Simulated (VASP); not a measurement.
Input of a VASP 6.6.1 run:

INCAR

```
SYSTEM = CdTe
PREC     = Accurate       ! precision mode
ENCUT    = 520            ! plane-wave cutoff, eV
EDIFF    = 1E-7           ! SCF threshold, eV
ISMEAR   = 0              ! smearing method
SIGMA    = 0.02           ! smearing width, eV
LREAL    = .FALSE.        ! projectors in reciprocal space
LASPH    = .TRUE.         ! aspherical terms in the spheres
NELM     = 80             ! most SCF steps
ALGO     = Normal         ! electronic algorithm
ISIF     = 2              ! what is computed and relaxed
LWAVE    = .FALSE.        ! write WAVECAR
LCHARG   = .FALSE.        ! write CHGCAR
LDIPOL   = .TRUE.       
IDIPOL   = 3            
DIPOL    = 0.5 0.5 0.500
GGA      = PE             ! functional
IVDW     = 12             ! dispersion correction
NBANDS   = 16             ! bands
```

Contents of KPOINTS:

```
regular mesh
0
G
  9 9 1
  0 0 0
```

POSCAR

```
CdTe
1.0
    4.6792013911      0.0000000000      0.0000000000
   -2.3396006955      4.0523072741      0.0000000000
    0.0000000000      0.0000000000     28.0000000000
Cd Te
1 1
Direct
    0.3333333333      0.6666666667      0.5094630969
    0.6666666667      0.3333333333      0.4905369031
```

Potentials or basis: VASP PAW PBE potentials, release 64 (Cd, Te).

The run is started by

```console
$ cat potpaw_PBE.64/Cd/POTCAR potpaw_PBE.64/Te/POTCAR > POTCAR
$ mpirun -np 1 vasp_std > vasp.out
```

Task: What does it give for the dispersion energy per atom?

Result: -0.151 eV.

Task: Predict the largest force.

Result: 0.008 eV/Å.

Forces on the atoms (eV/Å):
```
Cd   0.000  0.000  0.008
Te   0.000  0.000 -0.008
```

The PBE+D3(BJ) single point behind this (2 atoms in its input) took 4.5 min of wall time on one MPI rank of AMD EPYC 7R13 (Zen 3). The host was shared, so the time is rough.
